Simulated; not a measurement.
# Dielectric response of SnO2 (110) films, part 2 of 3

How well do thin rutile SnO2 (110) films screen a perpendicular field?

Plane-wave DFT, PBEsol, built-in PAW.

So far. Step 12 (Atoms held, 18 atoms, units 3, field 0.05 V/Å): The dipole is 0.0496 e·Å, and the gap on the mesh 0.836 eV. Step 13 (Single point, 18 atoms, units 3, field -0.05 V/Å): The dipole is -0.0496 e·Å, and the gap on the mesh 0.836 eV.

**14. Response with the atoms held, 18 atoms, units 3**

This step: plane-wave DFT, PBEsol, built-in PAW; response to a field along the normal, atoms held.

Local field over the applied field, running mean. From the potentials at -0.05 and 0.05 V/Å; running mean over 3.35 Å, taken twice. The local field over applied field by z:

```csv
z (Å),local field over applied field
4.0,0.980
4.5,0.998
5.0,0.993
5.5,0.980
6.0,0.955
6.5,0.914
7.0,0.854
7.5,0.776
8.0,0.683
8.5,0.582
9.0,0.481
9.5,0.390
10.0,0.317
10.5,0.263
11.0,0.229
11.5,0.209
12.0,0.200
12.5,0.199
13.0,0.200
13.5,0.201
14.0,0.201
14.5,0.199
15.0,0.199
15.5,0.203
16.0,0.216
16.5,0.242
17.0,0.284
17.5,0.346
18.0,0.427
18.5,0.523
19.0,0.626
19.5,0.724
20.0,0.811
20.5,0.882
21.0,0.934
21.5,0.968
22.0,0.987
22.5,0.995
23.0,0.999
```

The induced dipole is that of a conductor 8.41 Å thick.

**15. Relaxation, 24 atoms, units 4**

This step: plane-wave DFT, PBEsol, built-in PAW.

System of this step: SnO2 (110), 4 units. The cell holds 24 atoms: 16 O and 8 Sn. Its edges and angles: a = 3.186 Å, b = 6.699 Å, c = 30.635 Å, α = 90.0°, β = 90.0°, γ = 90.0°. It derives from SnO2 (rutile SnO2). Vacuum lies along c.

File input.yaml:

```yaml
crystal:
  lattice:
    - [3.186, 0.0, 0.0]
    - [0.0, 6.69912964, 0.0]
    - [0.0, 0.0, 30.6345585104]
  atoms:
    - { symbol: O, position: [0.0, 0.5, 0.2937858562] }
    - { symbol: Sn, position: [0.0, 0.0, 0.3359908718] }
    - { symbol: Sn, position: [0.5, 0.5, 0.3359908718] }
    - { symbol: O, position: [0.5, 0.807, 0.3359908718] }
    - { symbol: O, position: [0.5, 0.193, 0.3359908718] }
    - { symbol: O, position: [0.0, 0.5, 0.3781958875] }
    - { symbol: O, position: [0.0, 0.0, 0.403125275] }
    - { symbol: Sn, position: [0.0, 0.5, 0.4453302906] }
    - { symbol: Sn, position: [0.5, 0.0, 0.4453302906] }
    - { symbol: O, position: [0.5, 0.307, 0.4453302906] }
    - { symbol: O, position: [0.5, 0.693, 0.4453302906] }
    - { symbol: O, position: [0.0, 0.0, 0.4875353063] }
    - { symbol: O, position: [0.0, 0.5, 0.5124646937] }
    - { symbol: Sn, position: [0.0, 0.0, 0.5546697094] }
    - { symbol: Sn, position: [0.5, 0.5, 0.5546697094] }
    - { symbol: O, position: [0.5, 0.807, 0.5546697094] }
    - { symbol: O, position: [0.5, 0.193, 0.5546697094] }
    - { symbol: O, position: [0.0, 0.5, 0.596874725] }
    - { symbol: O, position: [0.0, 0.0, 0.6218041125] }
    - { symbol: Sn, position: [0.0, 0.5, 0.6640091282] }
    - { symbol: Sn, position: [0.5, 0.0, 0.6640091282] }
    - { symbol: O, position: [0.5, 0.307, 0.6640091282] }
    - { symbol: O, position: [0.5, 0.693, 0.6640091282] }
    - { symbol: O, position: [0.0, 0.0, 0.7062141438] }
kpoints:
  mp_grid: { grid: [10, 6, 1] }
hamiltonian:
  xc: pbesol
scf:
  occupations: { method: fermi_dirac, width: 0.03 }
  convergence: { dr2_threshold: 1.0e-09 }
efield:
  axis: 3
  dipole_correction: true
  ramp_position: 0.97
  ramp_width: 0.06
relax:
  f_tol: 0.003
  max_steps: 100
output:
  write_potential: true
  write_density: true
  volumetric_format: npy
```

Run with:

```console
dft run input.yaml --threads 4 --pin off --max-ram 16384MiB --backend cpu --events-out ev --progress --plain --runs-dir out
```

The job ended after 8.5 min (4 threads of Arm Neoverse V1, shared host; peak memory 2.6 GiB; 34 min of CPU time).

Relaxation path:

```csv
step,energy less that of the first step (eV),largest force component (eV/Å)
1,0.0000,2.5720
2,-0.9297,1.1512
3,-1.0954,0.3160
4,-1.1058,0.0720
5,-1.1068,0.0368
6,-1.1070,0.0060
7,-1.1070,0.0014
```

Forces are held to the 4 operations that the run works with; a distortion that breaks them can't arise in this run.

The atoms that moved most (Å):

| atom | dx | dy | dz | length |
| --- | --- | --- | --- | --- |
| Sn3 | 0.000 | 0.000 | -0.300 | 0.300 |
| Sn21 | 0.000 | 0.000 | 0.300 | 0.300 |
| O23 | 0.000 | -0.048 | 0.190 | 0.196 |
| O22 | 0.000 | 0.048 | 0.190 | 0.196 |
| O4 | 0.000 | 0.048 | -0.190 | 0.196 |
| O5 | 0.000 | -0.048 | -0.190 | 0.196 |
| O1 | 0.000 | 0.000 | -0.189 | 0.189 |
| O24 | 0.000 | 0.000 | 0.189 | 0.189 |

The relaxation took 7 steps and lowered the energy by 1.1 eV; the largest force on the free atoms ends at 0.0014 eV/Å.

The gap is 0.94 eV.

**16. Single point on the relaxed film, 24 atoms, units 4**

File input.yaml:

```yaml
crystal:
  lattice:
    - [3.186, 0.0, 0.0]
    - [0.0, 6.69912964, 0.0]
    - [0.0, 0.0, 30.6345585104]
  atoms:
    - { symbol: O, position: [0.0, 0.5, 0.2876276544] }
    - { symbol: Sn, position: [0.0, 0.0, 0.340083732] }
    - { symbol: Sn, position: [0.5, 0.5, 0.3261923553] }
    - { symbol: O, position: [0.5, 0.8142081258, 0.3298013383] }
    - { symbol: O, position: [0.5, 0.1857918742, 0.3298013383] }
    - { symbol: O, position: [0.0, 0.5, 0.3738444363] }
    - { symbol: O, position: [0.0, 0.0, 0.4052024746] }
    - { symbol: Sn, position: [0.0, 0.5, 0.4400997626] }
    - { symbol: Sn, position: [0.5, 0.0, 0.4494393053] }
    - { symbol: O, position: [0.5, 0.3043174769, 0.443996477] }
    - { symbol: O, position: [0.5, 0.6956825231, 0.443996477] }
    - { symbol: O, position: [0.0, 0.0, 0.4911339891] }
    - { symbol: O, position: [0.0, 0.5, 0.5088660146] }
    - { symbol: Sn, position: [0.0, 0.0, 0.5599002407] }
    - { symbol: Sn, position: [0.5, 0.5, 0.5505606969] }
    - { symbol: O, position: [0.5, 0.8043174801, 0.5560035237] }
    - { symbol: O, position: [0.5, 0.1956825199, 0.5560035237] }
    - { symbol: O, position: [0.0, 0.5, 0.5947975262] }
    - { symbol: O, position: [0.0, 0.0, 0.6261555657] }
    - { symbol: Sn, position: [0.0, 0.5, 0.6599162677] }
    - { symbol: Sn, position: [0.5, 0.0, 0.6738076383] }
    - { symbol: O, position: [0.5, 0.314208117, 0.6701986634] }
    - { symbol: O, position: [0.5, 0.685791883, 0.6701986634] }
    - { symbol: O, position: [0.0, 0.0, 0.7123723353] }
kpoints:
  mp_grid: { grid: [10, 6, 1] }
hamiltonian:
  xc: pbesol
scf:
  occupations: { method: fermi_dirac, width: 0.03 }
  convergence: { dr2_threshold: 1.0e-09 }
efield:
  axis: 3
  dipole_correction: true
  ramp_position: 0.97
  ramp_width: 0.06
output:
  eigenvalues: true
  write_potential: true
  write_density: true
  volumetric_format: npy
```

Run time: 1.9 min. Hardware: 4 threads; peak memory 3.1 GiB; 7.6 min of CPU time.

The gap is 0.94 eV.

**17. Single point, 24 atoms, units 4, field 0.05 V/Å**

input.yaml: that of step 16 with these lines changed.

```diff
@@ -36,3 +36,3 @@
   occupations: { method: fermi_dirac, width: 0.03 }
-  convergence: { dr2_threshold: 1.0e-09 }
+  convergence: { dr2_threshold: 1.0e-10 }
 efield:
@@ -42,4 +42,4 @@
   ramp_width: 0.06
+  amplitude: 0.05
 output:
-  eigenvalues: true
   write_potential: true
```

Elapsed: 2.2 min, on 4 threads; peak memory 3.1 GiB; 8.7 min of CPU time.

The dipole is 0.0655 e·Å, and the gap on the mesh 0.874 eV.

**18. Atoms held, 24 atoms, units 4, field -0.05 V/Å**

input.yaml: that of step 17 with these lines changed.

```diff
@@ -42,3 +42,3 @@
   ramp_width: 0.06
-  amplitude: 0.05
+  amplitude: -0.05
 output:
```

Elapsed: 2.2 min, on 4 threads; peak memory 3.1 GiB; 8.7 min of CPU time.

The dipole is -0.0655 e·Å, and the gap on the mesh 0.874 eV.

**19. Response with the atoms held, 24 atoms, units 4**

This step: plane-wave DFT, PBEsol, built-in PAW; response to a field along the normal, atoms held.

Local field over the applied field, running mean. From the potentials at -0.05 and 0.05 V/Å; running mean over 3.35 Å, taken twice. Local field over applied field against z:

| z (Å) | local field over applied field |
| --- | --- |
| 4 | 0.959 |
| 5 | 0.991 |
| 6 | 0.950 |
| 7 | 0.844 |
| 8 | 0.671 |
| 9 | 0.472 |
| 10 | 0.313 |
| 11 | 0.227 |
| 12 | 0.202 |
| 13 | 0.205 |
| 14 | 0.212 |
| 15 | 0.214 |
| 16 | 0.214 |
| 17 | 0.209 |
| 18 | 0.203 |
| 19 | 0.207 |
| 20 | 0.250 |
| 21 | 0.363 |
| 22 | 0.543 |
| 23 | 0.741 |
| 24 | 0.891 |
| 25 | 0.971 |
| 26 | 0.996 |

The induced dipole is that of a conductor 11.11 Å thick.

**20. Relaxing in the field, 24 atoms, units 4, field 0.05 V/Å**

This step: plane-wave DFT, PBEsol, built-in PAW.

The same pair of relaxations in the field for this thickness.

input.yaml: that of step 18 with these lines changed.

```diff
@@ -42,3 +42,6 @@
   ramp_width: 0.06
-  amplitude: -0.05
+  amplitude: 0.05
+relax:
+  f_tol: 0.0006
+  max_steps: 70
 output:
```

Wall time 5.1 min (4 threads); peak memory 2.6 GiB.

No atom moved by 0.005 Å in the relaxation.

The relaxation took 4 steps and lowered the energy by 2.7e-4 eV; the largest force on the free atoms ends at 1.8e-4 eV/Å.

The dipole is 0.0762 e·Å, and the gap on the mesh 0.920 eV.

**21. Field on, atoms free, 24 atoms, units 4, field -0.05 V/Å**

input.yaml: that of step 20 with these lines changed.

```diff
@@ -42,3 +42,3 @@
   ramp_width: 0.06
-  amplitude: 0.05
+  amplitude: -0.05
 relax:
```

It took 5 min on 4 threads; peak memory 2.6 GiB.

Hardly anything moved in the relaxation; the energy changed by under 0.2 meV an atom.

The relaxation took 4 steps and lowered the energy by 2.7e-4 eV; the largest force on the free atoms ends at 1.8e-4 eV/Å.

The dipole is -0.0762 e·Å, and the gap on the mesh 0.920 eV.

**22. Response with the atoms relaxed, 24 atoms, units 4**

This step: plane-wave DFT, PBEsol, built-in PAW; response to a field along the normal, atoms relaxed.

Numbers from this step:

```
equivalent conductor thickness p/(ε₀AE) : 12.92 Å
inner field over outer field            : 0.07434
local ε in the middle                   : 13.45
```

Local field over the applied field, running mean. From the potentials at -0.05 and 0.05 V/Å; running mean over 3.35 Å, taken twice. Local field over applied field against z:

z (Å), local field over applied field and a bar:
```
      4.0      0.963 #############################
      4.5      0.997 ##############################
      5.0      0.991 ##############################
      5.5      0.979 #############################
      6.0      0.957 #############################
      6.5      0.903 ###########################
      7.0      0.831 #########################
      7.5      0.749 ######################
      8.0      0.633 ##################
      8.5      0.509 ##############
      9.0      0.388 ##########
      9.5      0.278 #######
     10.0      0.200 ####
     10.5      0.128 ##
     11.0      0.088 #
     11.5      0.076 
     12.0      0.068 
     12.5      0.066 
     13.0      0.068 
     13.5      0.075 
     14.0      0.075 
     14.5      0.074 
     15.0      0.074 
     15.5      0.074 
     16.0      0.074 
     16.5      0.074 
     17.0      0.076 
     17.5      0.070 
     18.0      0.066 
     18.5      0.067 
     19.0      0.074 
     19.5      0.083 #
     20.0      0.112 #
     20.5      0.180 ####
     21.0      0.256 ######
     21.5      0.355 #########
     22.0      0.477 #############
     22.5      0.599 #################
     23.0      0.721 #####################
     23.5      0.811 ########################
     24.0      0.884 ##########################
     24.5      0.946 ############################
     25.0      0.974 #############################
     25.5      0.989 ##############################
     26.0      0.996 ##############################
```

The induced dipole is that of a conductor 12.92 Å thick.

**23. Relaxation, 30 atoms, units 5**

This step: plane-wave DFT, PBEsol, built-in PAW.

System of this step: SnO2 (110), 5 units. The cell holds 30 atoms: 20 O and 10 Sn. Its edges and angles: a = 3.186 Å, b = 6.699 Å, c = 33.984 Å, α = 90.0°, β = 90.0°, γ = 90.0°. It derives from SnO2 (rutile SnO2). Vacuum lies along c.

File input.yaml:

```yaml
crystal:
  lattice:
    - [3.186, 0.0, 0.0]
    - [0.0, 6.69912964, 0.0]
    - [0.0, 0.0, 33.9841233329]
  atoms:
    - { symbol: O, position: [0.0, 0.5, 0.2648295474] }
    - { symbol: Sn, position: [0.0, 0.0, 0.3028747254] }
    - { symbol: Sn, position: [0.5, 0.5, 0.3028747254] }
    - { symbol: O, position: [0.5, 0.807, 0.3028747254] }
    - { symbol: O, position: [0.5, 0.193, 0.3028747254] }
    - { symbol: O, position: [0.0, 0.5, 0.3409199034] }
    - { symbol: O, position: [0.0, 0.0, 0.3633921847] }
    - { symbol: Sn, position: [0.0, 0.5, 0.4014373627] }
[... 18 atom lines left out ...]
    - { symbol: Sn, position: [0.5, 0.5, 0.6971252746] }
    - { symbol: O, position: [0.5, 0.807, 0.6971252746] }
    - { symbol: O, position: [0.5, 0.193, 0.6971252746] }
    - { symbol: O, position: [0.0, 0.5, 0.7351704526] }
kpoints:
  mp_grid: { grid: [10, 6, 1] }
hamiltonian:
  xc: pbesol
scf:
  occupations: { method: fermi_dirac, width: 0.03 }
  convergence: { dr2_threshold: 1.0e-09 }
efield:
  axis: 3
  dipole_correction: true
  ramp_position: 0.97
  ramp_width: 0.06
relax:
  f_tol: 0.003
  max_steps: 100
output:
  write_potential: true
  write_density: true
  volumetric_format: npy
```

The job ended after 11 min (4 threads; peak memory 3.4 GiB).

The steps of the relaxation:

```
step  energy less that of the first step (eV)  largest force component (eV/Å)
   1                                   0.0000                          2.5694
   2                                  -0.8848                          1.0474
   3                                  -0.9959                          0.1822
   4                                  -0.9996                          0.0333
   5                                  -0.9998                          0.0093
   6                                  -0.9998                          0.0011
```

The run keeps the 4 symmetry operations that it works with, so distortions that break them were not tested.

The atoms that moved most (Å):

| atom | dx | dy | dz | length |
| --- | --- | --- | --- | --- |
| Sn3 | 0.000 | 0.000 | -0.255 | 0.255 |
| Sn27 | 0.000 | 0.000 | 0.255 | 0.255 |
| O4 | 0.000 | 0.049 | -0.240 | 0.245 |
| O5 | 0.000 | -0.049 | -0.240 | 0.245 |
| O28 | 0.000 | 0.049 | 0.240 | 0.245 |
| O29 | 0.000 | -0.049 | 0.240 | 0.245 |
| O1 | 0.000 | 0.000 | -0.146 | 0.146 |
| O30 | 0.000 | 0.000 | 0.146 | 0.146 |

Running mean over 3.35 Å of the planar mean; the ramp of the sawtooth is left out. Electron's electrostatic potential energy less the Fermi level against z:

```
z (Å)  electron's electrostatic potential energy less the Fermi level (eV)
    4                                                                 6.99
    5                                                                 6.99
    6                                                                 6.98
    7                                                                 6.50
    8                                                                 4.06
    9                                                               0.0861
   10                                                                -2.23
   11                                                                -2.51
   12                                                                -2.32
   13                                                                -2.66
   14                                                                -2.75
   15                                                                -2.61
   16                                                                -2.62
   17                                                                -2.66
   18                                                                -2.62
   19                                                                -2.61
   20                                                                -2.75
   21                                                                -2.66
   22                                                                -2.31
   23                                                                -2.51
   24                                                                -2.21
   25                                                                0.138
   26                                                                 4.12
   27                                                                 6.52
   28                                                                 6.98
   29                                                                 6.99
   30                                                                 6.99
```

The relaxation took 6 steps and lowered the energy by 1.00 eV; the largest force on the free atoms ends at 0.0011 eV/Å.

The gap is 0.82 eV.

**24. Side by side**

Times are for 4 threads of Arm Neoverse V1, shared host. Results by setting:

| no. | units | gap by band count (eV) | time | memory (GiB) |
| --- | --- | --- | --- | --- |
| 1 | 2 | 1.314 | 2.2 min | 1.3 |
| 2 | 3 | 0.8780 | 3.9 min | 1.9 |
| 3 | 4 | 0.9404 | 8.5 min | 2.6 |
| 4 | 5 | 0.8231 | 11 min | 3.4 |

The valence density, planar mean (2) oscillates, so the rows of the table below give means over windows of 1 Å about each position, cut where the curve ends. Its maxima inside the range that stand out by 2 % of the span (Å: e/Å³): 8.8: 0.361, 10.2: 1.43, 13.8: 1.43, 15.1: 0.361. Its minima: 9.1: 0.323, 12.0: 0.250, 14.8: 0.323.

The runs together. Valence density, planar mean against z; means over each step:

```
z (Å)  2 (e/Å³)  3 (e/Å³)  4 (e/Å³)  5 (e/Å³)
    6    7.4e-5    4.9e-5    6.7e-5    6.1e-5
    7   0.00229   0.00136   0.00197   0.00173
    8    0.0863    0.0496    0.0724    0.0639
    9     0.359     0.369     0.370     0.380
   10      1.16      1.29      1.25      1.30
   11     0.680     0.531     0.583     0.525
   12     0.321     0.418     0.367     0.398
   13     0.734     0.746     0.814     0.795
   14      1.12      1.12      1.07      1.08
   15     0.340     0.408     0.441     0.416
   16    0.0709     0.401     0.440     0.451
   17   0.00183      1.33      1.35      1.37
   18    5.8e-5     0.520     0.485     0.443
   19    2.3e-6     0.121     0.372     0.415
   20         0   0.00368     0.963      1.10
   21         0    1.2e-4     0.877     0.770
   22         0    5.0e-6     0.268     0.398
   23         0         0    0.0203     0.539
```

**25. The relaxed film, single point, 30 atoms, units 5**

File input.yaml:

```yaml
crystal:
  lattice:
    - [3.186, 0.0, 0.0]
    - [0.0, 6.69912964, 0.0]
    - [0.0, 0.0, 33.9841233329]
  atoms:
    - { symbol: O, position: [0.0, 0.5, 0.2605281082] }
    - { symbol: Sn, position: [0.0, 0.0, 0.3041686829] }
    - { symbol: Sn, position: [0.5, 0.5, 0.2953721598] }
    - { symbol: O, position: [0.5, 0.8142965388, 0.2958178039] }
    - { symbol: O, position: [0.5, 0.1857034612, 0.2958178039] }
    - { symbol: O, position: [0.0, 0.5, 0.3383538843] }
    - { symbol: O, position: [0.0, 0.0, 0.3628948204] }
    - { symbol: Sn, position: [0.0, 0.5, 0.3987082189] }
[... 18 atom lines left out ...]
    - { symbol: Sn, position: [0.5, 0.5, 0.7046278397] }
    - { symbol: O, position: [0.5, 0.814296535, 0.7041821946] }
    - { symbol: O, position: [0.5, 0.185703465, 0.7041821946] }
    - { symbol: O, position: [0.0, 0.5, 0.7394718859] }
kpoints:
  mp_grid: { grid: [10, 6, 1] }
hamiltonian:
  xc: pbesol
scf:
  occupations: { method: fermi_dirac, width: 0.03 }
  convergence: { dr2_threshold: 1.0e-09 }
efield:
  axis: 3
  dipole_correction: true
  ramp_position: 0.97
  ramp_width: 0.06
output:
  eigenvalues: true
  dos: { projected: true, e_range: [-7, 7] }
  write_potential: true
  write_density: true
  volumetric_format: npy
checkpoint:
  write: end5.run
  compress: false
  write_wavefunctions: false
```

Elapsed: 2.8 min, on 4 threads; peak memory 4.2 GiB; 11 min of CPU time.

Running mean over 3.35 Å of the planar mean; the ramp of the sawtooth is left out. The electron's electrostatic potential energy less the Fermi level by z:

| z (Å) | electron's electrostatic potential energy less the Fermi level (eV) |
| --- | --- |
| 4 | 6.99 |
| 5 | 6.99 |
| 6 | 6.98 |
| 7 | 6.50 |
| 8 | 4.06 |
| 9 | 0.0860 |
| 10 | -2.23 |
| 11 | -2.51 |
| 12 | -2.32 |
| 13 | -2.66 |
| 14 | -2.75 |
| 15 | -2.61 |
| 16 | -2.62 |
| 17 | -2.66 |
| 18 | -2.62 |
| 19 | -2.61 |
| 20 | -2.75 |
| 21 | -2.66 |
| 22 | -2.31 |
| 23 | -2.51 |
| 24 | -2.21 |
| 25 | 0.138 |
| 26 | 4.12 |
| 27 | 6.52 |
| 28 | 6.98 |
| 29 | 6.99 |
| 30 | 6.99 |

The gap is 0.82 eV.

**26. Atoms held, 30 atoms, units 5, field 0.05 V/Å**

input.yaml: that of step 25 with these lines changed.

```diff
@@ -42,3 +42,3 @@
   occupations: { method: fermi_dirac, width: 0.03 }
-  convergence: { dr2_threshold: 1.0e-09 }
+  convergence: { dr2_threshold: 1.0e-10 }
 efield:
@@ -48,5 +48,4 @@
   ramp_width: 0.06
+  amplitude: 0.05
 output:
-  eigenvalues: true
-  dos: { projected: true, e_range: [-7, 7] }
   write_potential: true
@@ -54,5 +53 @@
   volumetric_format: npy
-checkpoint:
-  write: end5.run
-  compress: false
-  write_wavefunctions: false
```

Wall time 3.4 min (4 threads); peak memory 4.2 GiB; 13 min of CPU time.

The dipole is 0.0808 e·Å, and the gap on the mesh 0.735 eV.

(Part 2 of 3 ends here.)

[Logs are printed without paths, hosts, clocks, repeated set-up lines and the standing remarks that a program may print on its own settings, such as how far it seeks lower states.]

[Hosts, paths, dates, database ids (printed as entryN), source tags and the programs' standing remarks are cut or masked in the printed files.]

[Maps of the electrostatic potential energy from the program leave out the sawtooth potential of an applied field or a dipole correction, so their vacuum need not be flat; planar profiles and work functions include it.]
